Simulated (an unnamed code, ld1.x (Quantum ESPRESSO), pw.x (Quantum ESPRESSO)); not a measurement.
**From atom to crystal: TM potential for lithium (Li)**

Li, norm-conserving Troullier–Martins (Kleinman–Bylander form), made with ld1.x (Quantum ESPRESSO) 7.5 (PBEsol, scalar-relativistic). Core [He], reference 2s1 2p0. Waves: 2p (bound, empty): rc 5.52 bohr; 3d channel at 0.35 Ry: rc 3.40 bohr; 2s (bound): rc 3.50 bohr. Local part: the s channel. Core correction: none.

Atomic tests: cutoffs needed: 6 Ry and 6 Ry (the cutoffs (Ry, on a coarse ladder) from which the occupation-weighted sum of valence levels, in a spherical-Bessel basis at the reference potential, stays within 10 and 1 mRy of its value at 400 Ry); ghost test: no extra level below or beside the all-electron valence levels (p, d, s, f tested) (spherical-Bessel basis up to 400 Ry, 20 bohr box); largest excitation error: -7.9 meV (all-electron minus pseudo) for 2s0 2p1, out of 2 test configurations.

Crystal test: fcc Li in pw.x 7.5, no spin, 13³ k-points, Fermi–Dirac smearing 0.01 Ry, cutoffs 35/140 Ry. The reference is all-electron LAPW (unnamed code) with the same functional, mesh and smearing; V0 and B0 come from Birch–Murnaghan fits to the pressures at five volumes. Errors are pseudo minus all-electron; Δ is the rms difference of the E(V) curves that follow from these fits, minima aligned, over ±6 % about the mean V0. Mesh and smearing are coarse, so the numbers serve the comparison and aren't converged zero-temperature values; the lattice is a test structure that the element need not adopt.

```tsv
V (Å³/atom)	P all-electron (GPa)	P pseudo (GPa)
19.310	0.70	-2.22
19.818	0.30	-2.39
20.326	-0.05	-2.54
20.834	-0.37	-2.67
21.342	-0.65	-2.78
```

All-electron: a0 = 4.327 Å (V0 = 20.25 Å³/atom), B0 = 13.5 GPa.

Pseudopotential: mean pressure error (GPa): -2.51. The pressure does not cross zero within the volumes sampled, so no fit is given. The largest radius (5.52 bohr) exceeds half the bond length (2.89 bohr), so the spheres overlap, which is one possible source of error among others. This is a poor potential for the solid. The atomic tests give no hint of an error of this size, and its cause was not traced.

At the middle volume, how do free energy and pressure move when the wave cutoff is lowered (ecutrho kept at four times it)?

```csv
cutoff (Ry),shift of F (meV/atom),shift of P (GPa)
16,+0.1,+0.00
21,+0.0,-0.00
28,+0.0,+0.00
```

The run at the middle volume (84 k-points, 6 iterations) took about 3.6 s on one core of a shared host (Neoverse-V1, 32 threads, 247 GiB, load 19).
